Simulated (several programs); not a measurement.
# What each method gives for ZrSi2N4 (MoSi2N4-type monolayer)

ZrSi2N4 (MoSi2N4-type monolayer), relaxed with r2SCAN in the unnamed code, was computed with several methods. The sheet's in-plane cell has a = 3.041 Å, b = 3.041 Å (γ = 120.0°), and its outermost atoms lie 6.88 Å apart along the normal. Around Zr lie 6 N at 2.15 Å; around N lie 1 Si at 1.74 Å and 3 Zr at 2.15 Å; around Si lie 4 N at 1.74–1.82 Å; around N lie 3 Si at 1.82 Å. These are computed values for a spin-unpolarised cell that may be hypothetical; none is a measurement.

```yaml
crystal:
  lattice:
    - [3.04085, 0.00000, 0.00000]
    - [-1.52043, 2.63346, 0.00000]
    - [0.00000, 0.00000, 37.85658]
  atoms:
    - { symbol: Zr, position: [0.00000, 0.00000, 0.34340] }
    - { symbol: N, position: [0.33333, 0.66667, 0.37611] }
    - { symbol: N, position: [0.66667, 0.33333, 0.31069] }
    - { symbol: Si, position: [0.33333, 0.66667, 0.42206] }
    - { symbol: Si, position: [0.66667, 0.33333, 0.26474] }
    - { symbol: N, position: [0.66667, 0.33333, 0.43432] }
    - { symbol: N, position: [0.33333, 0.66667, 0.25248] }
```
The sheet repeats along a and b alone.

Gaps and times are for a single point on this cell. Times are rough, from shared hosts (Arm Neoverse V1), and each method has its own mesh and cell size. PM7 (MOPAC), GFN1-xTB (tblite), GFN2-xTB (tblite) treat a cluster of cells at its zone centre, which samples few k points: where these miss a band edge, the gap comes out too large for that reason alone. Gaps from k meshes are read at a limited set of points (mesh, symmetry points, PBE's band edges), so each method's own least gap may be somewhat smaller. xTB and the PM methods were fitted mostly to molecules, and can miss a solid's gap by electronvolts. Times of the plane-wave rungs are withheld (a dash), since they come from other jobs, hosts and meshes; the meshes of hybrids and Hartree-Fock don't converge their gaps to the digits shown. GLLB-SC's gap includes the derivative discontinuity. d marks a direct gap, i an indirect one (no mark: not told apart).

| method | kind | gap (eV) | atoms computed | processor time |
| --- | --- | --- | --- | --- |
| light PBE (260 eV, its own mesh) | light plane-wave | 0.86 i | 7 | 4.3 s |
| GFN1-xTB (tblite) | tight binding | 0.99 | cluster | – |
| GFN2-xTB (tblite) | tight binding | 2.20 | cluster | – |
| PBE | semilocal | 0.99 i | 7 | – |
| r2SCAN | semilocal | 1.37 i | 7 | – |
| PM7 (MOPAC) | semi-empirical | 6.20 | cluster | – |
| GLLB-SC (GPAW) | model potential | 2.29 | 7 | – |
| PBE+SOC | semilocal | 0.98 i | 7 | – |
| HSE06 | hybrid | 1.99 i | 7 | – |
| PBE0 | hybrid | 2.71 i | 7 | – |

Against HSE06 (1.99 eV) the nearest gap at the points sampled is that of GFN2-xTB (tblite) (+0.21 eV) and the farthest that of PM7 (MOPAC) (+4.21 eV). HSE06 is only a yardstick of convenience, and nearness to it can be luck.

Runs without a result: PM6 (MOPAC) (single point, out of time).

Only the rows marked +SOC include spin-orbit coupling.
